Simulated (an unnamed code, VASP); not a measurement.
**Two plane-wave programs on KBr**

```
CELL_PARAMETERS angstrom
0.00000 3.35101 3.35101
3.35101 0.00000 3.35101
3.35101 3.35101 0.00000
ATOMIC_POSITIONS crystal
K 0.00000 0.00000 0.00000
Br 0.50000 0.50000 0.50000
```

The cell was built by a generator and needn't be a form met in nature.

Alike in both runs: functional PBE; k mesh 5 × 5 × 5; occupations fermi-dirac, width 0.0127 eV; no spin polarisation.

The unnamed code relaxed the structure, and its values are those at the end. VASP's run is a single point on that final structure, the one shown.

```csv
,VASP,unnamed code
version,VASP 6.6.1,unnamed code
potentials or method,"VASP PAW PBE potentials, release 64 (K_sv, Br)",PAW plane waves
plane-wave cutoff (eV),520,420
valence electrons in the cell,16,16
```

```csv
,VASP,unnamed code,unnamed code less VASP
gap on the k mesh at the Fermi level (eV),4.31,4.31,+0.001
pressure (GPa),0.0,0.0,-0.03
```

The functional is the same, so the differences come from potentials, cutoffs and numerics.

Expect the measured gap to be larger: semilocal functionals such as PBE lack the derivative discontinuity.

Cost of the runs:

- unnamed code: 2.8 s of wall time on 1 thread of an Arm Neoverse V2, started by `dft run input.yaml --threads 1 --pin off --max-ram 2560MiB --backend cpu --events-out ev --progress --plain --runs-dir out`.

Each run was timed once on a host shared with other jobs, which can slow it. The unnamed code's time covers its whole relaxation, of 4 steps. The unnamed code was a development build. These times show the scale of the cost.
